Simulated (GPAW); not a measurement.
CuO:

```xyz
4
Lattice="3.4221 0.0000 0.0000 0.0000 3.4221 0.0000 0.0000 0.0000 4.2605" Properties=species:S:1:pos:R:3 pbc="T T T"
Cu    0.0000    1.7110    0.0000
Cu    1.7110    0.0000    2.1302
O     0.0000    0.0000    1.0651
O     0.0000    0.0000    3.1953
```

Measurements of this composition are mostly on another form, of space group No. 15.

Base run:

| Property | Result |
| --- | --- |
| Program | GPAW 26.7.0 |
| Functional | PBE |
| Potentials or basis | GPAW PAW data sets (gpaw-data 1.2.1) |
| Cutoff | 800 eV |
| Basis | pw |
| k mesh | 6 × 6 × 5 |
| Occupations | fermi-dirac, width 0.05 eV |
| Spin | no spin polarisation |

Its results: pressure -1.7 GPa.

The run is repeated on the same cell with these changes: functional from PBE to SCAN. What comes out?

Pressure -7.6 GPa.

Caveats: with this Cu data set, volumes or pressures lay over 1.5 % or 2 GPa off other programs in two to four cells of ten; the run has no spin polarisation; the PAW data sets were made with another functional, which shifts forces and pressure a little (some runs).

Wall time of the runs with 4 atoms in the input: PBE band structure, 3.5 min; SCAN band structure, 10 min. They ran on one thread of Intel Xeon Platinum 8259CL (Skylake/Cascade Lake). The times give a sense of scale, and aren't a controlled comparison. The hosts were shared, so the times are rough.
